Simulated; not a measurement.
The cell of Be7S is invented: random cell by space group and Wyckoff sites (P-6m2, No. 187). Lengths were set from tabulated atomic sizes, so they are only a guess.

```cif
data_structure
_symmetry_space_group_name_H-M 'P-6m2'
_symmetry_Int_Tables_number 187
_cell_length_a 4.4105
_cell_length_b 4.4105
_cell_length_c 4.9054
_cell_angle_alpha 90.000
_cell_angle_beta 90.000
_cell_angle_gamma 120.000
_cell_volume 82.64
loop_
_atom_site_label
_atom_site_type_symbol
_atom_site_symmetry_multiplicity
_atom_site_Wyckoff_symbol
_atom_site_fract_x
_atom_site_fract_y
_atom_site_fract_z
_atom_site_occupancy
Be1 Be 2 h 0.33333 0.66667 0.75188 1
Be2 Be 3 k 0.81862 0.18138 0.50000 1
Be3 Be 2 g 0.00000 0.00000 0.69141 1
S1 S 1 a 0.00000 0.00000 0.00000 1
```

The calculation used DFT PBE, scalar-relativistic, plane waves, PAW. Cutoff 420 eV, Gaussian smearing, Γ-centred meshes. Cell and atoms relax first on a coarse mesh, the cell is then made exact in the group found at 0.06 to 0.08 Å, and last on a converged mesh; the steps can't lower the symmetry of their start. No spin polarisation.

A guess keeps its type if space group and coordination stay and the shape of the cell changes little (axis ratios within about 15 %, angles within 6°); the volume may change.

Question: Does this structure survive the relaxation?

Answer: It doesn't keep its type. The symmetry stays P-6m2 (No. 187). The volume per atom grows by 27.6 %, from 10.3 to 13.2 Å³. The shortest distance goes from 1.51 Å (Be–S) to 1.88 Å (Be–S). The ratio c/a of the conventional cell changes by a factor of 1.61. Counting neighbours within 15 % of an atom's shortest distance, the start has Be 2/4/11, S 2 and the end Be 4/7/10, S 2. In detail, at the end Be on a site of symmetry 3m has 1 Be at 2.09 Å, 6 Be at 2.30 Å and 3 Be at 2.47 Å; Be on a site of symmetry mm2 has 6 Be at 2.04–2.13 Å and 4 Be at 2.30 Å; around S lie 2 Be at 1.88 Å; 1 more site not described.

```xyz
8
Lattice="4.0856 0.0000 0.0000 -2.0428 3.5383 0.0000 0.0000 0.0000 7.2968" Properties=species:S:1:pos:R:3 pbc="T T T"
Be    2.0428    1.1794    4.6951
Be    2.0428    1.1794    2.6017
Be   -1.0212    2.9484    3.6484
Be    0.0000    1.1797    3.6484
Be    1.0212    2.9484    3.6484
Be    0.0000    2.3588    5.4208
Be    0.0000    2.3588    1.8760
S     0.0000    2.3588    0.0000
```

Energies over the elements count from the elements' standard structures at the same level, with no fitted energy shifts.

Question: At what energy does it end?

Answer: +0.27 eV/atom. A positive value: parting into the elements would lower its energy.

The last run used a 12×12×4 mesh (in the run's order of axes) for its 8-atom cell and Gaussian smearing of 0.10 eV. The reference form of S is held partly by dispersion forces, which this level lacks. A structure relaxed within its symmetry needn't be a true minimum. Another cell of the same search, in Amm2, lies 137 meV/atom lower, so this cell isn't the stable form at this level.

In counts of neighbours, a slash parts the counts of unlike sites.

Cost: 3 of the runs behind this (PBE cell relaxation; inputs of 8 atoms) took 26 s to 1.7 min of wall time each, on one thread of AMD EPYC 7R43 (Zen 3). Launch command: `dft run input.yaml --threads 1 --pin off --max-ram 2560MiB --backend cpu --events-out ev --progress --plain --runs-dir out`. The hosts were shared, so the times are rough. The program was a development build.
